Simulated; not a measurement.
Structures of TaBi3: which is lowest?

Plane-wave DFT with scalar-relativistic PAW potentials, cutoff 420 eV, Γ-centred meshes chosen by cell and gap, Gaussian smearing with energies taken to zero width. Every cell was relaxed (cell and atoms) in a run of its own, within the symmetry of its start. Functional: PBE.

Relaxed structures (starts from databases or built by putting these elements on another compound's sites):
A. P6/mmm, 4 atoms in the computed cell, a = 5.372 Å, c = 5.533 Å; sites (symmetry × multiplicity) Ta 6/mmm × 1, Bi -6m2 × 2 + 6/mmm × 1; start: built
B. Fm-3m, 4 atoms in the computed cell, a = 7.527 Å; sites (symmetry × multiplicity) Ta m-3m × 4, Bi -43m × 8 + m-3m × 4; start: built

Rank them by energy. Could pressure change the order?

| structure | group | E − E(lowest) (meV/atom) | V (Å³/atom) | gap on mesh (eV) |
| --- | --- | --- | --- | --- |
| A | P6/mmm | 0.0 | 34.58 | 0.00 |
| B | Fm-3m | 99 | 26.66 | 0.00 |

A is lowest, 99 meV/atom under B. B is denser by 7.92 Å³/atom, so pressure favours it: ΔE/ΔV, with ΔE in eV and 1 eV/Å³ = 160.2 GPa, gives about 2.0 GPa for equal enthalpy if both cells were rigid, a rough figure since the two compress differently. Other structures may lie lower than all of these, and vibrations aren't counted.

Spin-orbit coupling is left out, which matters for the bands of heavy elements. For Tl, Pb and Bi spin-orbit coupling shifts energies too.

Time and hardware: of two timed runs behind this (PBE cell relaxation; inputs of 4 atoms), the shorter needed 51 s of wall time and the longer 85 s, on one thread of Arm Neoverse V2. Launch command: `dft run input.yaml --threads 1 --pin off --max-ram 2560MiB --backend cpu --events-out ev --progress --plain --runs-dir out`. The hosts were shared, so the times are rough. The program was a development build.
